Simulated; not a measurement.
Crystal: PtRh.

```
CELL_PARAMETERS angstrom
0.00000 2.43486 2.43486
2.43486 0.00000 2.43486
2.43486 2.43486 0.00000
ATOMIC_POSITIONS crystal
Rh 0.50000 0.50000 0.50000
Pt 0.00000 0.00000 0.00000
```

The cell was built by a generator and needn't be a form met in nature.

* Program: an electronic-structure code
* Task: relaxation of cell and atoms
* Functional: PBEsol0
* Potentials or basis: built-in PAW
* Cutoff: 420 eV (not typed: the program's choice for these potentials)
* k mesh: 5 × 5 × 5
* Occupations: fermi-dirac, width 0.05 eV
* Spin: no spin polarisation

At the start: volume 14.44 Å³/atom.

Q: How do energy, volume and symmetry change on relaxing?

A: It ends after 6 steps and the volume is 16.21 Å³/atom (+12.3 %); space group Fm-3m (No. 225, to 0.05 Å).

The path:
```
step  energy change (eV)  largest force (eV/Å)  volume (Å³)
   1              0.0000                0.0000        28.87
   2             -0.3256                0.0000        33.30
   3             -0.3415                0.0000        32.60
   4             -0.3423                0.0000        32.40
   5             -0.3423                0.0000        32.41
   6             -0.3442                0.0000        32.41
```

Final structure:
```cif
data_structure
_symmetry_space_group_name_H-M 'P 1'
_symmetry_Int_Tables_number 1
_cell_length_a 3.5789
_cell_length_b 3.5789
_cell_length_c 3.5789
_cell_angle_alpha 60.000
_cell_angle_beta 60.000
_cell_angle_gamma 60.000
_cell_volume 32.41
loop_
_atom_site_label
_atom_site_type_symbol
_atom_site_fract_x
_atom_site_fract_y
_atom_site_fract_z
_atom_site_occupancy
Rh1 Rh 0.50000 0.50000 0.50000 1
Pt1 Pt 0.00000 0.00000 0.00000 1
```

Caveat: the k mesh is coarse (spacing up to 0.45 Å⁻¹), so the values aren't converged, least of all with exact exchange; the plane-wave basis is chosen anew once the cell has moved, so the energies of steps on either side of that aren't comparable; the PAW data sets come from PBE, with cores solved anew for the run's functional, which leaves a small shift of forces and pressure.

Run time: the PBEsol0 cell relaxation behind this (2 atoms in its input) took 55 s on one NVIDIA H100 GPU, with 2 threads of AMD EPYC 7R13 (Zen 3). The host was shared, and the program was a development build.
